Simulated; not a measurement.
Input

```yaml
crystal:
  lattice:
    - [0.0, 2.6714532774, 2.6714532774]
    - [2.6714532774, 0.0, 2.6714532774]
    - [2.6714532774, 2.6714532774, 0.0]
  atoms:
    - { symbol: Ca, position: [0.0, 0.0, 0.0] }
hamiltonian:
  xc: lda
  pseudopotentials:
    kind: paw
    paw:
      Ca: "pseudopotentials/Ca.paw"
basis:
  ecutwfc: 420
  fft_grid_basis: typed
kpoints:
  mp_grid: { grid: [17, 17, 17], shift: [0, 0, 0] }
magnetization:
  spin_polarized: false
scf:
  occupations: { method: fermi_dirac, width: 0.1 }
```

Terminal output

```
Warning: the record states the generating functional pbe (its physics header spells it `PBE`), which answers neither for hamiltonian.xc's functional nor for the lda family's — results may be inconsistent (PPs are generated against a specific XC)
Engine: dft, x86_64-unknown-linux-gnu
Pseudopotentials: kind: paw
Pseudopotential: Ca, paw, valence charge 10, recommended cutoff 420 eV (normal) 
Functional definition: SPW92
  exchange = slater_x
  correlation = pw_c
Crystal: 1 atoms, lattice volume = 38.131 Å³
Basis set: ecut = 420 eV, 725 PW (Γ)
Bands: 9, of which v1, the nominal top of the filled ones, is band 5 counted from 1 (4 counted from 0)
Symmetry: 48 space group operations
Space group: Fm-3m (ITA 225), of the structure as read, at distance tolerance 3.4e-5 Å
k-points: 165 of 4913
Non-local potential: Ca, projectors of the file, l = 0: 3, l = 1: 2, l = 2: 2
PAW form: soft (Blöchl's): semilocal exchange-correlation on the pseudo side does not see the compensation charge
PAW frozen core: Ca, regenerated for the run's functional, and the local potential with it (the file was generated under x = pbe(κ = 0.804, μ = 0.2195149727645171), c = pbe(β = 0.06672455060314922))
PAW one-centre angular grid: Ca, 110 points (default); XC on 64 Gauss nodes
Initial density: superposition of atomic densities (neutral atoms: chi_scale 0, normalization atom), corrected by the library's trained network
Initial wavefunctions: pseudopotential atomic-orbital guess
Functional: x = slater, c = lda
SCF iter   1: F=—  HF=-1772.625364 eV  |F-HF|=—  |Δ(HF+E_count)|=         —  Δρ=3.82e-3  dr2=2.66e-3  ethr=1.77e-3  ⟨swp⟩=5.8  Hψ=12121  notcnv=0
SCF iter   2: F=—  HF=-1772.625096 eV  |F-HF|=—  |Δ(HF+E_count)|=   2.68e-4  Δρ=2.12e-3  dr2=8.39e-4  ethr=2.66e-5  ⟨swp⟩=1.6  Hψ=3190  notcnv=0
SCF iter   3: F=—  HF=-1772.625191 eV  |F-HF|=—  |Δ(HF+E_count)|=   9.50e-5  Δρ=2.32e-4  dr2=1.84e-5  ethr=8.39e-6  ⟨swp⟩=1.1  Hψ=1516  notcnv=0
SCF iter   4: F=—  HF=-1772.625188 eV  |F-HF|=—  |Δ(HF+E_count)|=   2.88e-6  Δρ=4.19e-5  dr2=1.89e-7  ethr=1.84e-7  ⟨swp⟩=2.2  Hψ=2364  notcnv=0
iter 5 did not close the SCF: its close was put off for the readings that it lacked (scf_convergence_deferred on its scf_iter line)
SCF iter   5: F=-1772.625188 eV  HF=-1772.625188 eV  |F-HF|=7.92e-10  |Δ(HF+E_count)|=   1.45e-7  Δρ=4.23e-6  dr2=5.72e-9  ethr=1.89e-9  ⟨swp⟩=2.9  Hψ=2489  notcnv=0
SCF iter   6: F=-1772.625188 eV  HF=-1772.625188 eV  |F-HF|=0.00e0  |Δ(HF+E_count)|=  4.52e-10  Δρ=2.47e-7  dr2=1.24e-11  ethr=5.72e-11  ⟨swp⟩=1.0  Hψ=4530  notcnv=0
SCF 1 converged in 6 iterations: F = -1772.625188 eV  dr2 = 1.24e-11
SCF converged after 6 iterations
Free energy (F): -1772.625188 eV
Harris-Foulkes:  -1772.625188 eV  (|F-HF|=0.00e0)
Internal energy: -1772.585166 eV  (E = F + TS)
E sigma→0 (E₀):  -1772.605177 eV
Entropy (-TS):   -0.040021 eV (-40.021 meV/atom)
Fermi energy:    5.470023 eV
--- Per-component energies (eV) ---
  E_band       = -166.712761
  E_kinetic    = 275.972088
  E_local      = -820.519440  (includes V_loc(G=0)·N_el)
  E_nonlocal   = 67.269246
  E_hartree    = 272.483628
  E_xc         = -134.034419
  E_vxc        = -168.450434  (∫ρ·V_xc dr)
  E_paw        = -816.207285  (= ΣΔE_a)
  E_vpaw       = -65.951389  (= ΣTr[D̂ρ^β])
  E_aug_tail   = -0.000005  (compensation charges beyond the density's cutoff)
  E_ewald      = -617.832146
  E_core_change = 0.283166  (= ΣΔE_core)
  E_smearing   = -0.040021  (= −TS)
  E_closure    = 0.000000  (closes the sum)
  Σ components = -1772.625188   (vs F -1772.625188, Δ=0.00e0)
```

The run behind this took 2.7 s of wall time on one thread (processor not recorded). The program was a development build.
